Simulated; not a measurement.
# PbI2: the cell at several levels of theory

One table from this session's results is given with a row withheld; the runs are named, their logs left out.

Program: an electronic-structure code. PAW datasets, plane waves, zero pressure. No spin polarisation and no zero-point or thermal motion; the cell was built from a prototype and may be hypothetical.

## The cell

In-plane lattice: a = 4.285 Å, b = 4.285 Å, γ = 120.0°; thickness between the outer nuclei 3.48 Å. Near Pb stand 6 I at 3.03 Å; near I stand 3 Pb at 3.03 Å.

The structure in full:

```cif
data_structure
_symmetry_space_group_name_H-M 'P 1'
_symmetry_Int_Tables_number 1
_cell_length_a 4.2852
_cell_length_b 4.2852
_cell_length_c 18.0000
_cell_angle_alpha 90.000
_cell_angle_beta 90.000
_cell_angle_gamma 120.000
_cell_volume 286.25
loop_
_atom_site_label
_atom_site_type_symbol
_atom_site_fract_x
_atom_site_fract_y
_atom_site_fract_z
_atom_site_occupancy
Pb1 Pb 0.00000 0.00000 0.50000 1
I1 I 0.33333 0.66667 0.59673 1
I2 I 0.66667 0.33333 0.40327 1
```
The sheet repeats along a and b alone.

Set-up of the first run:

File input.yaml:

```yaml
crystal:
  lattice:
    - [4.28516382, 0.0, 0.0]
    - [-2.14258191, 3.7110607275, 0.0]
    - [0.0, 0.0, 18.0]
  atoms:
    - { symbol: Pb, position: [0.0, 0.0, 0.5] }
    - { symbol: I, position: [0.3333333333, 0.6666666667, 0.5967347232] }
    - { symbol: I, position: [0.6666666667, 0.3333333333, 0.4032652768] }
  periodic: [true, true, false]
kpoints:
  mp_grid: { grid: [6, 6, 1] }
hamiltonian:
  xc: pbe
scf:
  occupations: { method: fermi_dirac, width: 0.02 }
relax:
  f_tol: 0.005
  cell: {}
output:
  write_density: true
  write_potential: true
  elf: true
  volumetric_format: npy
```

Steps of the session up to this table: Relaxing with PBE; Relaxation with r2SCAN; PBEsol: cell and atoms; LDA: cell and atoms; HSE06: cell and atoms.

One table of the session follows, with a row left open; its other results are not shown here.

It belongs to the step «The cells side by side». 

```
 level  a (Å)  area (Å²/atom)
   PBE  4.664           6.278
r2SCAN  4.626           6.177
PBEsol  4.535           5.938
   LDA      ?               ?
 HSE06  4.651           6.244
```

Estimate the missing values for LDA.

**Answer.** a (Å): 4.457; area (Å²/atom): 5.735. In the column «a (Å)» it is the lowest.

From the start to the first minimum the area moved by +18.4 %. LDA gives the smallest cell and PBE the largest; they differ by 9.5 % in area, a mean of 4.6 % in length.

To keep in mind: Warnings in the runs' records: band table not solved further, xc potential rough in thin density, slab cell height set.

Wall-clock times with 3 atoms in the input: PBE relaxation, 13 s; r2SCAN relaxation, 14 s; LDA relaxation, 16 s; PBEsol relaxation, 21 s; HSE06 relaxation, 3.4 min. They ran on one NVIDIA H100 GPU, with 2 threads of AMD EPYC 7R13 (Zen 3). Each time covers all that its run computed. The hosts were shared with other jobs. The program was a development build.
